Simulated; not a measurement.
# A sheet of Zr2NF2 under strain

A free-standing layer, 5 atoms in a cell of 3.124 × 3.124 Å at 120° (terminated MXene, hcp type), 5.50 Å between its outer nuclei, built from a prototype, its stability not tested in these runs. The program: PBE+D3(BJ), PAW, 420 eV, 15×15×1 mesh. It is strained by x per cent equally along both axes, atoms relaxed; y is the tensile stress along x per length. The small cell can't ripple, as a free sheet would under compression.

| x (%) | y (N/m) | vacuum level over E_F (eV) |
| --- | --- | --- |
| -4.0 | -13.52 | 4.45 |
| -2.0 | -6.26 | 4.30 |
| 0.0 | -0.01 | 4.17 |
| 2.0 | 5.33 | 4.05 |
| 4.0 | ? | ? |
| 7.0 | 14.86 | 3.77 |

**Question.** Fit y = c1 x + c2 x² to the other rows, give the stiffness, and predict the missing row.

**Answer.** Least squares on the rows shown. y = 2.918 x − 0.1138 x². The stiffness C11 + C12 is 100 c1 = 292 N/m, and the parabola would peak at x = 13 %, far outside the rows, so that is no strength. At x = 4.0 the fit asked for gives 9.85 N/m. The run gave 9.72 N/m, so the fit is 0.13 N/m too high, a small miss on the scale of the series.

In the withheld run the vacuum level lies 3.93 eV over E_F. Spin polarisation was left out, and a magnetic state may lie lower.

Wall-clock times with 5 atoms in the input, where recorded: PBE+D3(BJ) relaxation (5 runs), 32 to 49 s each; PBE+D3(BJ) cell relaxation, 35 s. They ran on one thread (processor not recorded). Each time covers all that its run computed. The program was a development build.
